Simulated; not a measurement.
**Rb2S: the cell at several levels of theory**

Aim: relax antifluorite Rb2S with PBE, r2SCAN, PBEsol, LDA and HSE06 and see how far the functionals disagree on the cell.

The runs shown are made with an electronic-structure code. PAW datasets, plane waves, zero pressure. Spin-unpolarised throughout; all numbers are computed.

### Step 1. The cell

It is cubic, Fm-3m (No. 225); conventional cell a = 7.425 Å, 34.12 Å³ an atom. Around S lie 8 Rb at 3.22 Å; around Rb lie 4 S at 3.22 Å.

Coordinates:

```cif
data_structure
_symmetry_space_group_name_H-M 'Fm-3m'
_symmetry_Int_Tables_number 225
_cell_length_a 7.4253
_cell_length_b 7.4253
_cell_length_c 7.4253
_cell_angle_alpha 90.000
_cell_angle_beta 90.000
_cell_angle_gamma 90.000
_cell_volume 409.40
loop_
_atom_site_label
_atom_site_type_symbol
_atom_site_symmetry_multiplicity
_atom_site_Wyckoff_symbol
_atom_site_fract_x
_atom_site_fract_y
_atom_site_fract_z
_atom_site_occupancy
S1 S 4 a 0.00000 0.00000 0.00000 1
Rb1 Rb 8 c 0.25000 0.75000 0.75000 1
```

### Step 2. Relaxing with PBE

Contents of input.yaml:

```yaml
crystal:
  lattice:
    - [0.0, 3.7126670718, 3.7126670718]
    - [3.7126670718, 0.0, 3.7126670718]
    - [3.7126670718, 3.7126670718, 0.0]
  atoms:
    - { symbol: S, position: [0.0, 0.0, 0.0] }
    - { symbol: Rb, position: [0.25, 0.25, 0.25] }
    - { symbol: Rb, position: [0.75, 0.75, 0.75] }
kpoints:
  mp_grid: { grid: [6, 6, 6] }
hamiltonian:
  xc: pbe
scf:
  occupations: { method: fermi_dirac, width: 0.02 }
relax:
  f_tol: 0.005
  cell: {}
```

The run is started by

```
dft run input.yaml --threads 2 --pin off --max-ram 2211MiB --backend cpu --events-out ev --progress --plain --runs-dir out
```

What it wrote, shortened:

```text
Warning: RAYON_NUM_THREADS=2 ignored (pool sized by the plan → 2); use --threads N
[...]
Pseudopotentials: kind: paw
Pseudopotential: S, paw, valence charge 6, recommended cutoff 420 eV (normal), S.paw
Pseudopotential: Rb, paw, valence charge 9, recommended cutoff 420 eV (normal), Rb.paw
Functional definition: PBE
[...]
Crystal: 3 atoms, lattice volume = 102.350 Å³
Basis set: ecut = 420 eV, 1989 PW (Γ), exchange–correlation on 72×72×72 points (8 copies of the dense FFT grid, shifted against one another)
Bands: 16, of which v1, the nominal top of the filled ones, is band 12 counted from 1 (11 counted from 0)
Symmetry: 48 space group operations
Space group: Fm-3m (ITA 225), of the structure as read, at distance tolerance 4.7e-5 Å
k-points: 16 of 216
[...]
SCF iter   1: F=—  HF=-7439.636297 eV  |F-HF|=—  |Δ(HF+E_count)|=         —  Δρ=4.33e-4  dr2=4.91e-4  ethr=1.77e-3  ⟨swp⟩=8.1  Hψ=1573  notcnv=0
[...]
relax step   1: F+E_penalty+E_count = -7439.63688231 eV  Δ(F+E_penalty+E_count) = +0.000e0 eV  max|allowed force component| = 3.778e-17 eV/Å  Δτ_max = 0.0000 Å  P = +3.582 GPa  Ω = 102.350 Å³  (6 SCF iters, dr2 threshold 1.00e-7 eV, accepted)
[...]
relax step   4: F+E_penalty+E_count = -7439.80877566 eV  Δ(F+E_penalty+E_count) = -1.036e-3 eV  max|allowed force component| = 1.234e-16 eV/Å  Δτ_max = 0.0000 Å  P = -0.014 GPa  Ω = 120.223 Å³  energy of the carried Pulay correction = -1.000e-4 eV  (4 SCF iters, dr2 threshold 1.15e-7 eV, accepted)
[...]
relax step   5: F+E_penalty+E_count = -7439.80902756 eV  Δ(F+E_penalty+E_count) = -2.519e-4 eV  max|allowed force component| = 1.110e-16 eV/Å  Δτ_max = 0.0000 Å  P = -0.009 GPa  Ω = 120.223 Å³  stress off target by 9.17e-3 GPa  SCF on the basis re-selected at this cell (its energy is not [...]
SCF converged after 6 iterations
Free energy (F): -7439.809028 eV
[...]
E sigma→0 (E₀):  -7439.809028 eV
Fermi energy:    4.047774 eV
[...]
--- Forces (eV/Å), atoms counted from 1 ---
  atom   1  S     -0.00000000     0.00000000    -0.00000000
  atom   2  Rb    -0.00000000    -0.00000000    -0.00000000
  atom   3  Rb     0.00000000     0.00000000     0.00000000
[...]
--- Stress (GPa, compression-positive) ---
       -0.009175      -0.000000      -0.000000
       -0.000000      -0.009175      -0.000000
       -0.000000      -0.000000      -0.009175
  P = ⅓ Tr σ = -0.0092 GPa (-0.092 kbar)
--- Relaxed structure (4 steps of the walk, 4 accepted, 1 SCFs on fresh bases) ---
  F+E_penalty+E_count = -7439.80902756 eV   max|allowed force component| = 1.110e-16 eV/Å   (the final SCF, on the basis selected at the relaxed cell)
  cell:  # Å, volume = 120.2229 Å³
    - [-6.36923587565339e-35, 3.917290455326766, 3.917290455326766]
    - [3.917290455326766, -5.222754250264588e-34, 3.917290455326766]
    - [3.917290455326766, 3.917290455326766, -4.331066227961251e-34]
  atoms:
    - { symbol: S, position: [-1.3373911643162874e-35, -1.0356901272482974e-36, -2.201967270540957e-35] }
    - { symbol: Rb, position: [0.25, 0.25, 0.25] }
    - { symbol: Rb, position: [0.75, 0.75, 0.75] }
```

Run time: 5.7 s. Hardware: 2 threads of Intel Xeon Platinum 8375C at 2.90GHz (Ice Lake), shared host; peak memory 0.43 GiB.

The path of the relaxation:

```
step  energy change (meV/atom)  largest force (eV/Å)  pressure (GPa)  volume (Å³/atom)
   1                       0.0                0.0000            3.58            34.117
   2                     -50.4                0.0000            1.04            37.783
   3                     -57.0                0.0000            0.21            39.513
   4                     -57.3                0.0000           -0.01            40.074
   5                     -57.4                0.0000           -0.01            40.074
```

Step 5 solves the same cell on a plane-wave basis chosen anew, so the energy can jump there without a move.

The table lists every geometry solved, with passes on a fresh basis, whose energies don't compare exactly with the rows above.

```
                       before   after    change
                a (Å)   7.425   7.835   +5.51 %
     volume (Å³/atom)  34.117  40.074  +17.46 %
shortest distance (Å)   3.215   3.392   +5.51 %
          space group   Fm-3m   Fm-3m      same
```

### Step 3. Relaxation with r2SCAN

Start: the result of step 2.

input.yaml: that of step 2 with these lines changed.

```diff
@@ -2,5 +2,5 @@
   lattice:
-    - [0.0, 3.7126670718, 3.7126670718]
-    - [3.7126670718, 0.0, 3.7126670718]
-    - [3.7126670718, 3.7126670718, 0.0]
+    - [0.0, 3.9172904553, 3.9172904553]
+    - [3.9172904553, 0.0, 3.9172904553]
+    - [3.9172904553, 3.9172904553, 0.0]
   atoms:
@@ -12,3 +12,3 @@
 hamiltonian:
-  xc: pbe
+  xc: r2scan
 scf:
```

The run is started by

```
dft run input.yaml --threads 2 --pin off --max-ram 2211MiB --backend cpu --events-out ev --progress --plain --runs-dir out
```

What it wrote, shortened:

```text
Warning: RAYON_NUM_THREADS=2 ignored (pool sized by the plan → 2); use --threads N
[...]
Pseudopotentials: kind: paw
Pseudopotential: S, paw, valence charge 6, recommended cutoff 500 eV (meta_gga), S.paw
Pseudopotential: Rb, paw, valence charge 9, recommended cutoff 500 eV (meta_gga), Rb.paw
Functional definition: r2SCAN
[...]
Crystal: 3 atoms, lattice volume = 120.223 Å³
Basis set: ecut = 500 eV, 3119 PW (Γ), exchange–correlation on 180×180×180 points (64 copies of the dense FFT grid, shifted against one another)
Bands: 16, of which v1, the nominal top of the filled ones, is band 12 counted from 1 (11 counted from 0)
Symmetry: 48 space group operations
Space group: Fm-3m (ITA 225), of the structure as read, at distance tolerance 4.9e-5 Å
k-points: 16 of 216
[...]
--- Forces (eV/Å), atoms counted from 1 ---
  atom   1  S     -0.00000000     0.00000000    -0.00000000
  atom   2  Rb     0.00000000     0.00000000     0.00000000
  atom   3  Rb    -0.00000000    -0.00000000    -0.00000000
[...]
--- Stress (GPa, compression-positive) ---
        0.008595      -0.000000      -0.000000
       -0.000000       0.008595       0.000000
       -0.000000       0.000000       0.008595
  P = ⅓ Tr σ = 0.0086 GPa (0.086 kbar)
--- Relaxed structure (3 steps of the walk, 3 accepted, 1 SCFs on fresh bases) ---
  F+E_penalty+E_count = -7465.44748672 eV   max|allowed force component| = 9.252e-17 eV/Å   (the final SCF, on the basis selected at the relaxed cell)
  cell:  # Å, volume = 117.2272 Å³
    - [-1.5923037602798706e-35, 3.884479034897578, 3.884479034897578]
    - [3.884479034897578, 8.279979553455333e-35, 3.884479034897578]
    - [3.884479034897578, 3.884479034897578, 3.184607520559756e-36]
  atoms:
    - { symbol: S, position: [-6.521170967951598e-35, 1.0618241733156791e-34, 7.340585120992635e-35] }
    - { symbol: Rb, position: [0.25, 0.25, 0.25] }
    - { symbol: Rb, position: [0.75, 0.75, 0.75] }
```

Run time: 14 s. Hardware: 2 threads of Intel Xeon Platinum 8375C at 2.90GHz (Ice Lake), shared host; peak memory 0.82 GiB.

Step by step:

| step | energy change (meV/atom) | largest force (eV/Å) | pressure (GPa) | volume (Å³/atom) |
| --- | --- | --- | --- | --- |
| 1 | 0.0 | 0.0000 | -0.41 | 40.074 |
| 2 | -1.0 | 0.0000 | -0.21 | 39.572 |
| 3 | -1.4 | 0.0000 | 0.01 | 39.076 |
| 4 | -1.3 | 0.0000 | 0.01 | 39.076 |

Step 4 solves the same cell on a plane-wave basis chosen anew, so the energy can jump there without a move.

The table lists every geometry solved, with passes on a fresh basis, whose energies don't compare exactly with the rows above.

```
                       before   after   change
                a (Å)   7.835   7.769  -0.84 %
     volume (Å³/atom)  40.074  39.076  -2.49 %
shortest distance (Å)   3.392   3.364  -0.84 %
          space group   Fm-3m   Fm-3m     same
```

### Step 4. Relaxing with PBEsol

Start: the result of step 2.

input.yaml: that of step 3 with these lines changed.

```diff
@@ -12,3 +12,3 @@
 hamiltonian:
-  xc: r2scan
+  xc: pbesol
 scf:
```

The run is started by

```
dft run input.yaml --threads 2 --pin off --max-ram 2211MiB --backend cpu --events-out ev --progress --plain --runs-dir out
```

What it wrote, shortened:

```text
Warning: RAYON_NUM_THREADS=2 ignored (pool sized by the plan → 2); use --threads N
[...]
Pseudopotentials: kind: paw
Pseudopotential: S, paw, valence charge 6, recommended cutoff 420 eV (normal), S.paw
Pseudopotential: Rb, paw, valence charge 9, recommended cutoff 420 eV (normal), Rb.paw
Functional definition: PBEsol
[...]
Crystal: 3 atoms, lattice volume = 120.223 Å³
Basis set: ecut = 420 eV, 2397 PW (Γ), exchange–correlation on 80×80×80 points (8 copies of the dense FFT grid, shifted against one another)
Bands: 16, of which v1, the nominal top of the filled ones, is band 12 counted from 1 (11 counted from 0)
Symmetry: 48 space group operations
Space group: Fm-3m (ITA 225), of the structure as read, at distance tolerance 4.9e-5 Å
k-points: 16 of 216
[...]
SCF iter   1: F=—  HF=-7321.952568 eV  |F-HF|=—  |Δ(HF+E_count)|=         —  Δρ=2.63e-3  dr2=1.79e-2  ethr=1.77e-3  ⟨swp⟩=8.6  Hψ=1597  notcnv=0
[...]
  atom   2  Rb     0.00000000     0.00000000     0.00000000
  atom   3  Rb     0.00000000    -0.00000000    -0.00000000
[...]
--- Stress (GPa, compression-positive) ---
       -0.004559      -0.000000      -0.000000
       -0.000000      -0.004559       0.000000
       -0.000000       0.000000      -0.004559
  P = ⅓ Tr σ = -0.0046 GPa (-0.046 kbar)
--- Relaxed structure (4 steps of the walk, 4 accepted, 1 SCFs on fresh bases) ---
  F+E_penalty+E_count = -7321.97200007 eV   max|allowed force component| = 6.168e-17 eV/Å   (the final SCF, on the basis selected at the relaxed cell)
  cell:  # Å, volume = 112.9868 Å³
    - [-3.5667604230269123e-34, 3.8370661212535406, 3.8370661212535406]
    - [3.8370661212535406, -2.1734946327820247e-34, 3.8370661212535406]
    - [3.8370661212535406, 3.8370661212535406, 1.393265790244888e-34]
  atoms:
    - { symbol: S, position: [3.7146774937860405e-34, -5.073539297579096e-34, -3.0523177200778683e-34] }
    - { symbol: Rb, position: [0.24999999999999997, 0.24999999999999997, 0.24999999999999997] }
    - { symbol: Rb, position: [0.7499999999999999, 0.7499999999999999, 0.7499999999999999] }
```

Run time: 6.5 s. Hardware: 2 threads of Intel Xeon Platinum 8375C at 2.90GHz (Ice Lake), shared host; peak memory 0.43 GiB.

The path of the relaxation:

```csv
step,energy change (meV/atom),largest force (eV/Å),pressure (GPa),volume (Å³/atom)
1,0.0,0.0000,-0.95,40.074
2,-5.5,0.0000,-0.54,38.911
3,-7.6,0.0000,0.07,37.508
4,-7.7,0.0000,0.00,37.662
5,-7.6,0.0000,0.00,37.662
```

The table lists every geometry solved, with passes on a fresh basis, whose energies don't compare exactly with the rows above.

|  | before | after | change |
| --- | --- | --- | --- |
| a (Å) | 7.835 | 7.674 | -2.05 % |
| volume (Å³/atom) | 40.074 | 37.662 | -6.02 % |
| shortest distance (Å) | 3.392 | 3.323 | -2.05 % |
| space group | Fm-3m | Fm-3m | same |

(Part 1 of 2 ends here.)
